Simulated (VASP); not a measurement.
# Ni5C2 in VASP: settings compared, part 2 of 2

VASP 6.6.1.

### Step 3. Single point, vdW-DF2, collinear spin, ferromagnetic start

Contents of INCAR:

```
SYSTEM = Ni5C2
PREC     = Accurate       ! precision mode
ENCUT    = 520            ! plane-wave cutoff, eV
EDIFF    = 1E-6           ! SCF threshold, eV
ISMEAR   = -1             ! smearing method
SIGMA    = 0.05           ! smearing width, eV
LREAL    = .FALSE.        ! projectors in reciprocal space
LASPH    = .TRUE.         ! aspherical terms in the spheres
NELM     = 100            ! most SCF steps
ALGO     = Normal         ! electronic algorithm
ISIF     = 2              ! what is computed and relaxed
LWAVE    = .FALSE.        ! write WAVECAR
LCHARG   = .FALSE.        ! write CHGCAR
ISPIN    = 2              ! spin polarisation
MAGMOM   = 1 1 1 1 1 0 0  ! initial moments
LORBIT   = 11             ! projections on sites
LMAXMIX  = 4              ! l up to which the mixer works
GGA      = ML             ! functional
LUSE_VDW = .TRUE.       
AGGAC    = 0.0          
ZAB_VDW  = -1.8867
```

Contents of KPOINTS:

```
Automatic mesh
0
G
  12 12 1
  0 0 0
```

Contents of POSCAR:

```
Ni5C2
1.0
    2.4920000000      0.0000000000      0.0000000000
   -1.2460000000      2.1581353062      0.0000000000
    0.0000000000      0.0000000000     24.5360000000
Ni C
5 2
Direct
    0.0000000000      0.0000000000      0.2649168569
    0.3333333333      0.6666666667      0.3478154548
    0.6666666667      0.3333333333      0.4307140528
    0.0000000000      0.0000000000      0.5136126508
    0.3333333333      0.6666666667      0.5965112488
    0.3333333333      0.6666666667      0.7350831431
    0.6666666667      0.3333333333      0.7350831431
```

Potentials or basis: VASP PAW PBE potentials, release 64 (Ni, C).

Run with:

```sh
$ cat potpaw_PBE.64/Ni/POTCAR potpaw_PBE.64/C/POTCAR > POTCAR
$ mpirun -np 1 vasp_std > vasp.out
```

OUTCAR:

```text
SYSTEM = Ni5C2
   PREC = Accurate
   ENCUT = 520
   EDIFF = 1E-6
   ISMEAR = -1
   LREAL = .FALSE.
   LASPH = .TRUE.
   NELM = 100
   ISIF = 2
   ISPIN = 2
   LORBIT = 11
   GGA = ML

 ion  position               nearest neighbor table
   1  0.000  0.000  0.265-   2 2.49   2 2.49   2 2.49
   2  0.333  0.667  0.348-   1 2.49   1 2.49   1 2.49   3 2.49   3 2.49   3 2.49
   3  0.667  0.333  0.431-   2 2.49   4 2.49   2 2.49   4 2.49   4 2.49   2 2.49
   4  0.000  0.000  0.514-   3 2.49   5 2.49   5 2.49   3 2.49   3 2.49   5 2.49
   5  0.333  0.667  0.597-   4 2.49   4 2.49   4 2.49
   6  0.333  0.667  0.735-   7 1.44   7 1.44   7 1.44
   7  0.667  0.333  0.735-   6 1.44   6 1.44   6 1.44

  LATTYP: Found a hexagonal cell.
 ALAT       =     2.4920000000
 C/A-ratio  =     9.8459069021

  Lattice vectors:

 A1 = (   2.4920000000,   0.0000000000,   0.0000000000)
 A2 = (  -1.2460000000,   2.1581353062,   0.0000000000)
 A3 = (   0.0000000000,   0.0000000000,  24.5360000000)

Analysis of symmetry for initial positions (statically):
=====================================================================
 Subroutine PRICEL returns:
 Original cell was already a primitive cell.

 Routine SETGRP: Setting up the symmetry group for a
 hexagonal supercell.

 Subroutine GETGRP returns: Found  6 space group operations
 (whereof  6 operations were pure point group operations)
 out of a pool of 24 trial point group operations.

The static configuration has the point symmetry C_3v.

Analysis of symmetry for dynamics (positions and initial velocities):
=====================================================================
 Subroutine PRICEL returns:
 Original cell was already a primitive cell.

 Routine SETGRP: Setting up the symmetry group for a
 hexagonal supercell.

[... 185 lines left out ...]
  band No.  band energies     occupation
      1     -16.8406      1.00000
      2      -6.1893      1.00000
      3      -5.3439      1.00000
      4      -5.0623      1.00000
      5      -3.9025      1.00000
      6      -2.7685      1.00000
[... 749 lines left out ...]
     36       8.2754      0.00000
     37       9.3441      0.00000
 Fermi energy:         2.2642055919

 spin component 2

 k-point     1 :       0.0000    0.0000    0.0000
  band No.  band energies     occupation
      1     -16.8399      1.00000
      2      -6.2213      1.00000
      3      -5.3606      1.00000
      4      -5.0710      1.00000
      5      -3.8876      1.00000
      6      -2.6098      1.00000
[... 749 lines left out ...]
     36       8.4844      0.00000
     37       9.5725      0.00000

------------------------ aborting loop because EDIFF is reached ----------------------------------------

  FORCE on cell =-STRESS in cart. coord.  units (eV):
  Direction    XX          YY          ZZ          XY          YZ          ZX
  --------------------------------------------------------------------------------------
  -------------------------------------------------------------------------------------
  Total        1.8435238      1.8435238      3.2683645     -0.0000000      0.0000000      0.0000000
  in kB       22.3835442     22.3835442     39.6835572     -0.0000000      0.0000000      0.0000000
  external PRESSURE =      28.1502152 kB  Pullay stress =       0.0000000 kB

 VOLUME and BASIS-vectors are now :
 -----------------------------------------------------------------------------
  energy-cutoff  :      520.00
  volume of cell :      131.96
      direct lattice vectors                 reciprocal lattice vectors
     2.492000000  0.000000000  0.000000000     0.401284109  0.231681488  0.000000000
    -1.246000000  2.158135306  0.000000000     0.000000000  0.463362977  0.000000000
     0.000000000  0.000000000 24.536000000     0.000000000  0.000000000  0.040756440

 POSITION                                       TOTAL-FORCE (eV/Angst)
 -----------------------------------------------------------------------------------
      0.00000      0.00000      6.50000         0.000000      0.000000     -0.329232
     -0.00000      1.43876      8.53400        -0.000000     -0.000000     -0.097614
      1.24600      0.71938     10.56800        -0.000000     -0.000000      0.001310
      0.00000      0.00000     12.60200         0.000000      0.000000      0.088847
     -0.00000      1.43876     14.63600         0.000000      0.000000      0.270630
     -0.00000      1.43876     18.03600        -0.000000      0.000000      0.012972
      1.24600      0.71938     18.03600         0.000000      0.000000      0.053088
 -----------------------------------------------------------------------------------
    total drift:                                0.000001     -0.000001     -0.000500

  FREE ENERGIE OF THE ION-ELECTRON SYSTEM (eV)
  ---------------------------------------------------
  free  energy   TOTEN  =       -24.7317266365 eV

  energy  without entropy=      -24.6557526326  energy(sigma->0) =      -24.69373963

Total vdW correction in eV:      9.9988280

 total charge

# of ion       s       p       d       tot
------------------------------------------
    1        0.490   0.360   8.358   9.207
    2        0.492   0.472   8.376   9.339
    3        0.499   0.475   8.372   9.346
    4        0.492   0.471   8.376   9.339
    5        0.492   0.363   8.364   9.219
    6        0.852   1.775   0.000   2.627
    7        0.853   1.773   0.000   2.626
--------------------------------------------------
tot          4.169   5.689  41.846  51.704

 magnetization (x)

# of ion       s       p       d       tot
------------------------------------------
    1       -0.002  -0.017   0.662   0.642
    2       -0.006  -0.022   0.681   0.653
    3       -0.004  -0.020   0.656   0.631
    4       -0.006  -0.022   0.680   0.653
    5       -0.002  -0.017   0.649   0.630
    6       -0.000  -0.003   0.000  -0.004
    7        0.000   0.004   0.000   0.004
--------------------------------------------------
tot         -0.021  -0.098   3.329   3.210
```

OSZICAR:

```text
N       E                     dE             d eps       ncg     rms          rms(c)
DAV:   1     0.479088288649E+03    0.47909E+03   -0.26472E+04  2812   0.180E+03
DAV:   2     0.273449914175E+02   -0.45174E+03   -0.42868E+03  2900   0.384E+02
[... 32 lines left out ...]
DAV:  35    -0.247316643351E+02   -0.34366E-04   -0.23198E-05  3077   0.388E-02    0.178E-02
DAV:  36    -0.247316947783E+02   -0.30443E-04   -0.63663E-06  2616   0.246E-02    0.108E-02
DAV:  37    -0.247317173660E+02   -0.22588E-04   -0.32920E-06  2370   0.114E-02    0.688E-03
DAV:  38    -0.247317262614E+02   -0.88955E-05   -0.20281E-06  2258   0.144E-02    0.750E-03
DAV:  39    -0.247317273014E+02   -0.10400E-05   -0.18469E-06  2357   0.771E-03    0.582E-03
DAV:  40    -0.247317266365E+02    0.66497E-06   -0.14353E-06  2148   0.797E-03
   1 F= -.24731727E+02 E0= -.24693740E+02  d E =-.759740E-01  mag=     3.1517
```

It took 16 min on 1 thread of Intel Xeon Platinum 8259CL at 2.50GHz (Skylake/Cascade Lake), shared host; peak memory 0.78 GiB.

Results:

- Free energy: -24.7317 eV
- Largest force: 0.329 eV/Å
- Band gap on the k mesh: none (metal or under the smearing width)
- Net moment: 3.15 μB per cell
- Site moments: Ni +0.64, +0.65, +0.63; C -0.00, +0.00 μB
- Valence electrons inside the program's atomic spheres: Ni 9.21, 9.34, 9.35, 9.22; C 2.63

Forces on the atoms (eV/Å):
```
Ni   0.000  0.000 -0.329
Ni   0.000  0.000 -0.098
Ni   0.000  0.000  0.001
Ni   0.000  0.000  0.089
Ni   0.000  0.000  0.271
C    0.000  0.000  0.013
C    0.000  0.000  0.053
```

Caveat: the PAW data sets were made with another functional, which shifts forces and pressure a little.
